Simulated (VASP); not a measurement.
# YN in VASP: one cell, several levels of theory

What does VASP give for YN built on the rocksalt prototype, under -4.0 % biaxial strain in the (111) plane, free along [111], the cell held fixed? Runs: PBE, r2SCAN. The results are then set beside those of the unnamed code for the same cell.

Code: VASP 6.6.1. PAW datasets, plane waves. Spin-unpolarised throughout; all numbers are computed.

## 1. The system as given

The cell comes from an earlier relaxation with r2SCAN in another program, then strained, with the atoms relaxed again.

It is trigonal, R-3m (No. 166); conventional cell a = 3.324 Å, c = 8.645 Å, 13.78 Å³ an atom. Near Y stand 6 N at 2.40 Å; near N stand 6 Y at 2.40 Å.

As a file:

Space group R-3m:H (No. 166). a = 3.324 Å, b = 3.324 Å, c = 8.645 Å, α = 90.00°, β = 90.00°, γ = 120.00°
```tsv
atom	site	symmetry	x	y	z
Y	3a	-3m	0.0000	0.0000	0.0000
N	3b	-3m	0.6667	0.3333	0.8333
```

## 2. PBE at this geometry

Input file INCAR:

```
ENCUT = 520.000000
SIGMA = 0.020000
EDIFF = 1.00e-07
GGA = PE
PREC = Accurate
IBRION = -1
ISIF = 2
ISMEAR = -1
NBANDS = 15
NELM = 120
NSW = 0
LASPH = .TRUE.
LCHARG = .FALSE.
LWAVE = .FALSE.
LREAL = .FALSE.
```

Input file KPOINTS:

```
KPOINTS created by Atomic Simulation Environment
0
Gamma
10 10 10
0 0 0
```

Input file KPOINTS_OPT:

```
special points
7
Reciprocal
0.0000000000 0.0000000000 0.0000000000 1
0.5000000000 0.0000000000 0.5000000000 1
0.6250000000 0.2500000000 0.6250000000 1
0.3750000000 0.3750000000 0.7500000000 1
0.5000000000 0.5000000000 0.5000000000 1
0.5000000000 0.2500000000 0.7500000000 1
0.0000000000 0.5000000000 0.5000000000 1
```

Input file POSCAR:

```
Y  N
 1.0000000000000000
     0.0969309282000000    2.4470571452000001    2.4470571452000001
     2.4470571452000001    0.0969309282000000    2.4470571452000001
     2.4470571452000001    2.4470571452000001    0.0969309282000000
 Y   N
   1   1
Cartesian
  0.0000000000000000  0.0000000000000000  0.0000000000000000
  2.4955226093000000  2.4955226093000000  2.4955226093000000
```

Potentials: the recommended PBE PAW datasets, 16 valence electrons in the neutral cell.

The run is started by

```bash
mpirun -np 1 vasp_std
```

Printed to the terminal (iteration lines stand in OSZICAR):

```text
POSCAR found type information on POSCAR Y N
 POSCAR found :  2 types and       2 ions
 LDA part: xc-table for (Slater+PW92), standard interpolation
 POSCAR, INCAR and KPOINTS ok, starting setup
 FFT: planning ... GRIDC
 FFT: planning ... GRID_SOFT
 FFT: planning ... GRID
 WAVECAR not read
 entering main loop
 Start KPOINTS_OPT (optional k-point list driver)
k-point batch [1-7\7]
```

OSZICAR:

```text
N       E                     dE             d eps       ncg     rms          rms(c)
DAV:   1     0.516436216072E+02    0.51644E+02   -0.84371E+03  3480   0.108E+03
DAV:   2    -0.190274993775E+02   -0.70671E+02   -0.64388E+02  4741   0.230E+02
DAV:   3    -0.217479739361E+02   -0.27205E+01   -0.27076E+01  4282   0.389E+01
DAV:   4    -0.217896998208E+02   -0.41726E-01   -0.41710E-01  4244   0.475E+00
DAV:   5    -0.217904232832E+02   -0.72346E-03   -0.72345E-03  4280   0.516E-01    0.347E+01
DAV:   6    -0.183217698014E+02    0.34687E+01   -0.85414E+00  3921   0.253E+01    0.361E+01
DAV:   7    -0.181225122715E+02    0.19926E+00   -0.54336E-01  4399   0.651E+00    0.257E+01
DAV:   8    -0.181193332220E+02    0.31790E-02   -0.21484E-01  5452   0.411E+00    0.961E+00
DAV:   9    -0.181011494157E+02    0.18184E-01   -0.28374E-02  4990   0.173E+00    0.163E+00
DAV:  10    -0.181016589654E+02   -0.50955E-03   -0.31910E-03  3838   0.498E-01    0.348E-01
DAV:  11    -0.181016636041E+02   -0.46387E-05   -0.17287E-04  4511   0.113E-01    0.240E-01
DAV:  12    -0.181016585354E+02    0.50687E-05   -0.16424E-05  4502   0.313E-02    0.679E-02
DAV:  13    -0.181016597336E+02   -0.11982E-05   -0.86584E-07  3726   0.914E-03    0.574E-03
DAV:  14    -0.181016598281E+02   -0.94429E-07   -0.60040E-08  3084   0.213E-03
   1 F= -.18101660E+02 E0= -.18101601E+02  d E =-.117910E-03
       N       E                     dE             ncg
DAV:   1     0.165207021067E+04   -0.46135E+04      210
DAV:   2     0.118320303838E+04   -0.46887E+03      280
DAV:   3     0.116727449767E+04   -0.15929E+02      266
DAV:   4     0.116706267090E+04   -0.21183E+00      239
DAV:   5     0.116706143389E+04   -0.12370E-02      273
DAV:   6     0.116706142079E+04   -0.13096E-04      252
DAV:   7     0.116706142062E+04   -0.17321E-06      272
DAV:   8     0.116706142061E+04   -0.19986E-08      182
```

The lines after F= are the extra pass for the points of KPOINTS_OPT, at fixed density; their E is not a total energy.

From OUTCAR:

```text
k-points           NKPTS =    116   k-points in BZ     NKDIM =    116   number of bands    NBANDS=     15

   NELECT =      16.0000    total number of electrons

   dimension x,y,z NGX =    28 NGY =   28 NGZ =   28
   dimension x,y,z NGXF=    56 NGYF=   56 NGZF=   56

  energy-cutoff  :      520.00
  volume of cell :       27.57
      direct lattice vectors                 reciprocal lattice vectors
     0.096930928  2.447057145  2.447057145    -0.216886429  0.208622632  0.208622632
     2.447057145  0.096930928  2.447057145     0.208622632 -0.216886429  0.208622632
     2.447057145  2.447057145  0.096930928     0.208622632  0.208622632 -0.216886429

 k-points in reciprocal lattice and weights: KPOINTS created by Atomic Simulation Env
   0.00000000  0.00000000  0.00000000       0.001
   0.10000000 -0.00000000 -0.00000000       0.006
   0.20000000 -0.00000000 -0.00000000       0.006
   0.30000000  0.00000000  0.00000000       0.006
   0.40000000 -0.00000000 -0.00000000       0.006
   0.50000000 -0.00000000  0.00000000       0.003
   0.10000000  0.10000000 -0.00000000       0.006
   0.20000000  0.10000000 -0.00000000       0.012
[... 108 more k-points ...]

 E-fermi :   4.5840

 k-point     1 :       0.0000    0.0000    0.0000
  band No.  band energies     occupation
      1     -36.0991      2.00000
      2     -15.7192      2.00000
      3     -15.6612      2.00000
      4     -15.6612      2.00000
      5      -8.5506      2.00000
      6       4.3466      1.99999
      7       4.6177      0.31292
      8       4.6177      0.31292
      9       7.1302      0.00000
     10       7.9553      0.00000
     11       7.9553      0.00000
     12       9.3310      0.00000
     13       9.9179      0.00000
     14       9.9179      0.00000
     15      15.5613      0.00000

 k-point     2 :       0.1000   -0.0000   -0.0000
  band No.  band energies     occupation
      1     -36.0832      2.00000
      2     -15.8298      2.00000
      3     -15.7192      2.00000
      4     -15.6753      2.00000
      5      -8.3431      2.00000
      6       3.9059      2.00000
      7       4.0250      2.00000
      8       4.2650      2.00000
      9       7.4089      0.00000
     10       7.9864      0.00000
     11       8.2156      0.00000
     12       9.9183      0.00000
     13      10.4692      0.00000
     14      10.4751      0.00000
     15      16.3201      0.00000

 k-point     3 :       0.2000   -0.0000   -0.0000
  band No.  band energies     occupation
      1     -36.0414      2.00000
      2     -16.2199      2.00000
      3     -15.7378      2.00000
      4     -15.7121      2.00000
      5      -7.8246      2.00000
      6       2.6957      2.00000
      7       3.1776      2.00000
      8       3.5469      2.00000
      9       8.0378      0.00000
     10       8.2652      0.00000
     11       8.9480      0.00000
     12      11.1522      0.00000
     13      11.7643      0.00000
     14      11.8040      0.00000
     15      18.0974      0.00000

 k-point     4 :       0.3000    0.0000    0.0000
  band No.  band energies     occupation
      1     -35.9892      2.00000
      2     -16.6539      2.00000
      3     -15.7586      2.00000
      4     -15.7570      2.00000
      5      -7.2095      2.00000
      6       1.4687      2.00000
      7       2.4407      2.00000
      8       2.8737      2.00000
      9       8.6112      0.00000
     10       9.2928      0.00000
     11      10.0325      0.00000
     12      12.2359      0.00000
     13      13.2855      0.00000
     14      13.3595      0.00000
     15      19.2947      0.00000

 k-point     5 :       0.4000   -0.0000   -0.0000
  band No.  band energies     occupation
      1     -35.9464      2.00000
      2     -16.9750      2.00000
      3     -15.7928      2.00000
      4     -15.7749      2.00000
      5      -6.7123      2.00000
      6       0.5894      2.00000
      7       1.9529      2.00000
      8       2.4256      2.00000
      9       9.4722      0.00000
     10      10.4946      0.00000
     11      11.1767      0.00000
     12      12.3582      0.00000
     13      14.6492      0.00000
     14      14.7415      0.00000
     15      19.0134      0.00000

 k-point     6 :       0.5000   -0.0000    0.0000
  band No.  band energies     occupation
      1     -35.9299      2.00000
      2     -17.0920      2.00000
      3     -15.8063      2.00000
      4     -15.7811      2.00000
      5      -6.5179      2.00000
      6       0.2658      2.00000
      7       1.7840      2.00000
      8       2.2703      2.00000
      9      10.0689      0.00000
     10      11.4321      0.00000
     11      11.6278      0.00000
     12      11.7296      0.00000
     13      15.3304      0.00000
     14      15.4408      0.00000
     15      18.1207      0.00000

 k-point     7 :       0.1000    0.1000   -0.0000
  band No.  band energies     occupation
      1     -36.0793      2.00000
      2     -15.8363      2.00000
      3     -15.7390      2.00000
      4     -15.6978      2.00000
      5      -8.2931      2.00000
      6       3.3831      2.00000
      7       4.2439      2.00000
      8       4.4281      1.99918
      9       7.1308      0.00000
     10       8.1648      0.00000
     11       8.5781      0.00000
     12       9.6636      0.00000
     13      10.0682      0.00000
     14      11.3354      0.00000
     15      16.4822      0.00000

 k-point     8 :       0.2000    0.1000   -0.0000
  band No.  band energies     occupation
      1     -36.0474      2.00000
      2     -16.1055      2.00000
      3     -15.7832      2.00000
      4     -15.7269      2.00000
      5      -7.9274      2.00000
      6       2.5361      2.00000
      7       3.7272      2.00000
      8       3.9198      2.00000
      9       7.1085      0.00000
     10       8.8128      0.00000
     11       9.1941      0.00000
     12      10.3810      0.00000
     13      10.7591      0.00000
     14      12.6816      0.00000
     15      17.8695      0.00000

[... the tables of k-points 9 to 116 left out ...]

  Total        2.0884585      2.0884585      2.0884585     -0.9584945     -0.9584945     -0.9584945
  in kB      121.3843090    121.3843090    121.3843090    -55.7091255    -55.7091255    -55.7091255
  external PRESSURE =     121.3843090 kB  Pullay stress =       0.0000000 kB

 POSITION                                       TOTAL-FORCE (eV/Angst)
 -----------------------------------------------------------------------------------
      0.00000      0.00000      0.00000        -0.000000      0.000000     -0.000000
      2.49552      2.49552      2.49552         0.000000     -0.000000      0.000000
 -----------------------------------------------------------------------------------
    total drift:                                0.000000      0.000000      0.000000

  FREE ENERGIE OF THE ION-ELECTRON SYSTEM (eV)
  ---------------------------------------------------
  free  energy   TOTEN  =       -18.1016598281 eV

  energy  without entropy=      -18.1015419185  energy(sigma->0) =      -18.10160087
```

Hardware: 1 MPI rank of Intel Xeon Platinum 8488C, shared host.

The levels at the points of KPOINTS_OPT are read from vasprun.xml.

Levels at the named points, in eV from the top of band v (v: the last filled band by count, c: the next):

| point | v−1 | v | c | c+1 |
| --- | --- | --- | --- | --- |
| Γ | 0.00 | 0.00 | 2.51 | 3.34 |
| X | -0.53 | -0.33 | -0.04 | 7.05 |
| U | -1.62 | -1.28 | 2.24 | 6.60 |
| K | -1.62 | -1.28 | 2.24 | 6.60 |
| L | -2.21 | -2.21 | 5.66 | 6.29 |
| W | -1.69 | -1.51 | 3.94 | 4.11 |

With PBE the last filled band overlaps the next by 0.04 eV, so there is no gap. Pressure: 12.14 GPa; the forces vanish within 0.01 eV/Å.

(Continued in part 2 of 2.)

Wall times with 2 atoms in the input: PBE single point, 67 s; r2SCAN single point, 3.2 min. They ran on one MPI rank of Intel Xeon Platinum 8488C. This isn't a like-for-like benchmark. The machines were shared, so the times are rough.
